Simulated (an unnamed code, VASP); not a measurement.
Two plane-wave programs on CsI

Contents of POSCAR:

```
CsI
1.0
    0.0000000000      3.8932108931      3.8932108931
    3.8932108931      0.0000000000      3.8932108931
    3.8932108931      3.8932108931      0.0000000000
Cs I
1 1
Direct
    0.0000000000      0.0000000000      0.0000000000
    0.5000000000      0.5000000000      0.5000000000
```

File INCAR.step1:

```
PREC = Accurate
ENCUT = 520
EDIFF = 1E-5
ISMEAR = 0
SIGMA = 0.01
LREAL = False
LASPH = True
NELM = 100
ALGO = Normal
ISIF = 2
LWAVE = True
LCHARG = False
NBANDS = 15
GGA = PE
```

Contents of INCAR.step2:

```
PREC = Accurate
ENCUT = 520
EDIFF = 1E-6
ISMEAR = 0
SIGMA = 0.01
LREAL = False
LASPH = True
NELM = 100
ALGO = Normal
ISIF = 2
LWAVE = False
LCHARG = False
GGA = PE
LHFCALC = True
HFSCREEN = 0.2079
PRECFOCK = Normal
NBANDS = 15
ISTART = 1
```

File KPOINTS:

```
regular mesh
0
Gamma
  4 4 4
```

Input for the unnamed code:

```yaml
crystal:
  lattice:
    - [0.0, 3.8932108931, 3.8932108931]
    - [3.8932108931, 0.0, 3.8932108931]
    - [3.8932108931, 3.8932108931, 0.0]
  atoms:
    - { symbol: Cs, position: [0.0, 0.0, 0.0] }
    - { symbol: I, position: [0.5, 0.5, 0.5] }
kpoints:
  mp_grid: { grid: [4, 4, 4] }
hamiltonian:
  xc: hse06
scf:
  occupations: { method: fixed }
  n_extra_bands: 4
output:
  forces: true
  stress: true
  eigenvalues: true
```

The cell was built by a generator and needn't be a form met in nature.

Alike in both runs: task single point; functional HSE06; k mesh 4 × 4 × 4; no spin polarisation.

|  | VASP | unnamed code |
| --- | --- | --- |
| version | VASP 6.6.1 | unnamed code |
| potentials or method | VASP PAW PBE potentials, release 64 (Cs_sv, I) | plane waves, PAW |
| plane-wave cutoff (eV) | 520 | 420 |
| occupations | gaussian, width 0.01 eV | fixed |
| valence electrons in the cell | 16 | 26 |

```csv
,VASP,unnamed code,unnamed code less VASP
gap on the k mesh at the Fermi level (eV),4.87,4.89,+0.013
pressure (GPa),0.1,0.1,+0.01
```

The two sets of potentials don't hold the same shells in valence. The unnamed code warned: «stress_exchange_threshold_loose».

Caveats: the PAW data sets were made with another functional, which shifts forces and pressure a little (VASP); spin-orbit coupling is left out, which moves the levels of the heavy elements.

Run times:

- unnamed code: 95 s of wall time on 4 threads (processor not recorded), started by `dft run input.yaml --threads 4 --pin off --max-ram 3686MiB --backend cpu --events-out ev --progress --plain --runs-dir out`.

Each time is that of a single run on a shared host, so it is rough. A run may also have computed things that aren't shown. The unnamed code was a development build.
